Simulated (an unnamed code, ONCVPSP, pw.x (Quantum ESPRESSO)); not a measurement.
# pw.x on bcc Ra: one setting changed

Potential: optimised norm-conserving Vanderbilt (ONCV), ONCVPSP 4.0.1.1 (patched build), PBE; core [Xe] 4f14 5d10, reference 6s2 6p6 7s2; waves: 6s+7s: rc 3.15 bohr, ncon 4, nbas 7, qcut 4.2 1/bohr, 2 projectors; 6p: rc 3.05 bohr, ncon 5, nbas 9, qcut 5.5 1/bohr, 2 projectors, debl 2.1 Ha; d scattering state at 0.29 Ha: rc 3.40 bohr, ncon 5, nbas 9, qcut 3.3 1/bohr, 3 projectors, debl 2.8 Ha; local part: polynomial inside 2.65 bohr (lpopt 3, dvloc0 4 Ha); core correction: Teter function fitted to the true core (icmod 2), fcfact 0.7. In the d channel the program set the typed energies aside and used 0.050, 2.850, 5.650 Ha.

The reference run (k-mesh 9³, cutoffs 50/200 Ry, Fermi–Dirac 0.01 Ry, mixing_beta 0.4, conv_thr 1e-9, no spin) gives 0.43 GPa at 68.232 Å³/atom, where all-electron LAPW gives 0.34 GPa. This run, with its own iteration cap, changes k-mesh points per axis to 4.

```
&control
  calculation='scf', prefix='x', pseudo_dir='./', outdir='./tmp', tstress=.true., disk_io='none'
/
&system
  ibrav=0, nat=1, ntyp=1, ecutwfc=50, ecutrho=200, nbnd=12,
  occupations='smearing', smearing='fd', degauss=0.01
/
&electrons
  conv_thr=1e-09, mixing_beta=0.4, electron_maxstep=60
/
ATOMIC_SPECIES
Ra 1.0 Ra.UPF
CELL_PARAMETERS angstrom
  -2.57420247 2.57420247 2.57420247
  2.57420247 -2.57420247 2.57420247
  2.57420247 2.57420247 -2.57420247
ATOMIC_POSITIONS crystal
Ra 0.0000 0.0000 0.0000
K_POINTS automatic
4 4 4 0 0 0
```

```bash
pw.x < Ra.scf.in > Ra.scf.out
```

Question: How does the run end?

Answer: It converges in 7 iterations; the free energy moves by -2.5 meV/atom and the pressure by +0.14 GPa.

```
Message from routine setup:
     using ibrav=0 with symmetry is DISCOURAGED, use correct ibrav instead
     lattice parameter (alat)  =       8.4256  a.u.
     unit-cell volume          =     460.4524 (a.u.)^3
     number of electrons       =        10.00
     number of Kohn-Sham states=           12
     kinetic-energy cutoff     =      50.0000  Ry
     charge density cutoff     =     200.0000  Ry
     scf convergence threshold =      1.0E-09
     Exchange-correlation= PBE
     number of k points=     8  Fermi-Dirac smearing, width (Ry)=  0.0100
     iteration #  1     ecut=    50.00 Ry     beta= 0.40
     total energy              =     -68.90583637 Ry
     estimated scf accuracy    <       0.00144174 Ry
     iteration #  2     ecut=    50.00 Ry     beta= 0.40
     total energy              =     -68.90591952 Ry
     estimated scf accuracy    <       0.00031735 Ry
     iteration #  3     ecut=    50.00 Ry     beta= 0.40
     total energy              =     -68.90598245 Ry
     estimated scf accuracy    <       0.00002836 Ry
     iteration #  4     ecut=    50.00 Ry     beta= 0.40
     total energy              =     -68.90598485 Ry
     estimated scf accuracy    <       0.00000044 Ry
     iteration #  5     ecut=    50.00 Ry     beta= 0.40
     total energy              =     -68.90598489 Ry
     estimated scf accuracy    <       0.00000003 Ry
     iteration #  6     ecut=    50.00 Ry     beta= 0.40
     total energy              =     -68.90598490 Ry
     estimated scf accuracy    <          9.0E-09 Ry
     iteration #  7     ecut=    50.00 Ry     beta= 0.40
     the Fermi energy is     6.1752 ev
!    total energy              =     -68.90598490 Ry
     estimated scf accuracy    <          7.3E-10 Ry
     smearing contrib. (-TS)   =      -0.00409288 Ry
     The total energy is F=E-TS. E is the sum of the following terms:
     one-electron contribution =     -10.23403965 Ry
     hartree contribution      =       7.55877367 Ry
     xc contribution           =     -28.82087743 Ry
     ewald contribution        =     -37.40574861 Ry
     convergence has been achieved in   7 iterations
          total   stress  (Ry/bohr**3)                   (kbar)     P=        5.72
     Message from routine punch:
     Nothing written, as per user request (disk_io='none')
```

The run took about 6.6 s on one core of a shared host (Neoverse-N1, 64 threads, 124 GiB, load 55).

The version of Quantum ESPRESSO was 7.5.
